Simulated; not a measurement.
Crystal: CrN.

```
Cr N
1.0
     2.60648    0.00000    0.00000
     0.00000    2.60648    0.00000
     0.00000    0.00000    2.60648
Cr N
1 1
Direct
  0.00000 0.00000 0.00000
  0.50000 0.50000 0.50000
```

The cell comes from a database or a generator and needn't be the stable form of this composition.

Base run:

| Item | Value |
| --- | --- |
| Program | unnamed code |
| Functional | PBE |
| Potentials or basis | built-in PAW |
| Cutoff | 420 eV |
| Density cutoff | 1680 eV |
| k mesh | 10 × 10 × 10 |
| Occupations | fermi-dirac, width 0.05 eV |
| Spin | collinear spin, ferromagnetic start |
| Starting moments | [3.0, 0.0] μB |
| Hubbard terms | Cr d U = 4 eV |

Its results: band gap on the k mesh none (metal or under the smearing width); pressure 24.4 GPa; net moment 3.00 μB per cell; site moments Cr +3.18; N -0.65 μB.

Problem. The run is repeated on the same cell with these changes: hubbard terms from Cr d U = 4 eV to Cr d U = 2 eV. What comes out?

Solution. Band gap on the k mesh none (metal or under the smearing width); pressure 15.8 GPa; net moment 2.98 μB per cell; site moments Cr +2.99; N -0.46 μB.

Caveats: the magnetic or orbital state may not be the lowest; a cell with one magnetic atom can't hold antiferromagnetic order, which such compounds often take.

Not every run made on this cell is shown here.

Run times: of two timed runs behind this (PBE+U band structure; inputs of 2 atoms), the shorter took 11 s of wall time and the longer 22 s, on 2 threads of Arm Neoverse N1. Launch command: `dft run input.yaml --threads 2 --pin off --max-ram 5632MiB --backend cpu --events-out ev --progress --plain --runs-dir out`. The hosts were shared with other jobs. The program was a development build.
